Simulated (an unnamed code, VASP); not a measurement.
**TiAl2 in VASP and in the unnamed code**

```
CELL_PARAMETERS angstrom
4.11558 0.00000 0.00000
0.00000 4.11558 0.00000
0.00000 0.00000 6.26535
ATOMIC_POSITIONS crystal
Ti 0.50000 0.00000 0.00000
Ti 0.00000 0.50000 0.00000
Al 0.00000 0.00000 0.00000
Al 0.50000 0.50000 0.20564
Al 0.50000 0.50000 0.79436
Al 0.00000 0.00000 0.50000
```

Alike in both runs: task single point; functional PBE; k mesh 4 × 4 × 4; occupations gaussian, width 0.1 eV; no spin polarisation.

```csv
,VASP,unnamed code
version,VASP 6.6.1,unnamed code
potentials or method,"VASP PAW PBE potentials, release 64 (Ti_sv, Al)","scalar-relativistic, plane waves, PAW"
plane-wave cutoff (eV),520,420
valence electrons in the cell,36,36
```

The unnamed code gave:

```
gap on the k mesh at the Fermi level (eV) : none
rms of the force components (eV/Å)        : 1.448
```

Q: Estimate VASP's values.

A: gap on the k mesh at the Fermi level (eV): none; rms of the force components (eV/Å): 1.445.

Atom by atom the forces differ by 0.003 eV/Å (rms over components). A gap of «none» marks a metal or a gap that the smearing closes.

Caveats: the k mesh is coarse (spacing up to 0.38 Å⁻¹), so the values aren't converged; forces of over 1 eV/Å show positions far from the minimum, so gaps and moduli don't describe the material at rest.

Run times:

- unnamed code: 3 s of wall time on 1 thread of an Arm Neoverse V1, started by `dft run input.yaml --threads 1 --pin off --max-ram 2560MiB --backend cpu --events-out ev --progress --plain --runs-dir out`.

Each time is that of a single run on a host shared with other jobs, which can slow it. A time includes anything else that the run computed. The unnamed code was a development build. These times show the scale of the cost.
